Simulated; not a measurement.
Level of theory: DFT PBE, scalar-relativistic, plane waves, PAW. All cells share a 420 eV cutoff and Γ-centred k meshes spaced about 0.3 Å⁻¹ or finer (0.25 for metals, 2π included). No spin polarisation.

A search for SiB₃ relaxed 44 candidates briefly (structure types from databases with the species swapped, cells proposed by chemical analogy and random cells on Wyckoff sites, of up to 16 atoms) and refined the best few, then tested the leader with random kicks and phonons.

Energies over the elements count from the elements' standard structures at the same level, with no fitted energy shifts.

Problem. What is the best cell found for SiB₃?

Solution. Space group R-3m (No. 166), trigonal, a = 6.267 Å, c = 13.054 Å. Around Si on its first site lie 3 B at 2.03 Å and 1 Si at 2.28 Å; Si on its second site has 6 B at 2.06–2.08 Å; B on its first site is surrounded by 4 B at 1.76–1.83 Å and 2 Si at 2.06–2.08 Å; B on its second site has 5 B at 1.76–1.93 Å and 1 Si at 2.03 Å. It came from a cell proposed by chemical analogy (R-3m). The next of the refined candidates lies 99 meV/atom higher. Its energy over the elements is +0.30 eV/atom, and it has no gap on the mesh. Its phonons show no imaginary mode at Γ, the only point computed. With its atoms moved at random it came back.

```cif
data_structure
_symmetry_space_group_name_H-M 'R-3m:H'
_symmetry_Int_Tables_number 166
_cell_length_a 6.2667
_cell_length_b 6.2667
_cell_length_c 13.0543
_cell_angle_alpha 90.000
_cell_angle_beta 90.000
_cell_angle_gamma 120.000
_cell_volume 443.98
loop_
_atom_site_label
_atom_site_type_symbol
_atom_site_symmetry_multiplicity
_atom_site_Wyckoff_symbol
_atom_site_fract_x
_atom_site_fract_y
_atom_site_fract_z
_atom_site_occupancy
Si1 Si 6 c 0.33333 0.66667 0.07918 1
Si2 Si 6 c 0.33333 0.66667 0.86519 1
B1 B 18 h 0.14903 0.29806 0.90199 1
B2 B 18 h 0.15362 0.84638 0.03697 1
```

It is the lowest found for this formula, but the separate elements lie lower; larger cells weren't tried. The runs of the search kept here took about 35 CPU minutes on AMD EPYC 9R45 96-Core Processor (Zen 5), a shared host. Some candidate types were left out of the draw beforehand, so a known form may be missing.
